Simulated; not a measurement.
## K3B6BrO10: Core-electron binding energies

Cell: a measured structure from the Crystallography Open Database (COD), its atoms then relaxed with PBE in this cell, repeated to a supercell; a hole's nearest image is 8.3 Å away.

```cif
data_K3B6BrO10
_symmetry_space_group_name_H-M 'R3m:H'
_symmetry_Int_Tables_number 160
_cell_length_a 10.1252
_cell_length_b 10.1252
_cell_length_c 8.8687
_cell_angle_alpha 90.000
_cell_angle_beta 90.000
_cell_angle_gamma 120.000
loop_
_atom_site_label
_atom_site_type_symbol
_atom_site_symmetry_multiplicity
_atom_site_Wyckoff_symbol
_atom_site_fract_x
_atom_site_fract_y
_atom_site_fract_z
K1 K 9 b 0.1800 0.3599 0.8821
B7 B 9 b 0.0872 0.1745 0.5457
B13 B 9 b 0.3007 0.1503 0.6608
Br19 Br 3 a 0.0000 0.0000 0.9990
O21 O 3 a 0.0000 0.0000 0.5538
O23 O 9 b 0.1105 0.8895 0.3880
O29 O 18 c 0.2338 0.2349 0.6245
```

One atom of each set is listed; the run and its k-mesh use a cell of 40 atoms with edges of 8.31, 8.31, 8.31 Å.

Computed with an electronic-structure code: DFT, PBE, plane waves and PAW, scalar-relativistic, 420 eV cutoff, Γ-centred 3×3×3 k-points, fixed occupations.

Each value is a total-energy difference between the cell with one core hole and the ground state (ΔSCF), counted from the top of the valence band. The valence electrons get no spin in the cell with the hole, so they can't polarise against the unpaired core electron; that puts absolute values high, by some tenths of an eV and in some cases by about 1 eV. The periodic images are corrected with the calculated ε∞ = 2.65, 2.65, 2.48.

Simulated B 1s line (Gaussians of 0.5 eV width, one component a site), energies from the lowest component:

| shift (eV) | height |
| --- | --- |
| -1.5 | 0 |
| -1.3 | 0 |
| -1.1 | 0 |
| -0.9 | 0 |
| -0.7 | 0 |
| -0.5 | 6 |
| -0.3 | 38 |
| -0.1 | 93 |
| 0.1 | 97 |
| 0.3 | 68 |
| 0.5 | 91 |
| 0.7 | 100 |
| 0.9 | 49 |
| 1.1 | 10 |
| 1.3 | 1 |
| 1.5 | 0 |
| 1.7 | 0 |
| 1.9 | 0 |
| 2.1 | 0 |

Q: Which site gives which component? Order them by binding energy, lowest first.
A. atom 13: 3 O at 1.37–1.38 Å
B. atom 7: 4 O at 1.46–1.53 Å

A: A (0.00 eV), B (0.64 eV).

The program doubts some values: the potential far from the hole hasn't levelled off. Shifts between sites are good to a few tenths of an eV; absolute PBE values can be off by an eV or more. Multiplets, satellites and widths aren't calculated.

Timing: the run behind this (40 atoms in its input) took 11 min (wall time) on one thread of Intel Xeon 6975P-C (Granite Rapids). Launch command: `dft run input.yaml --threads 1 --pin off --max-ram 3072MiB --backend cpu --events-out ev --progress --plain --runs-dir out`. The host was shared with other jobs. The program was a development build.
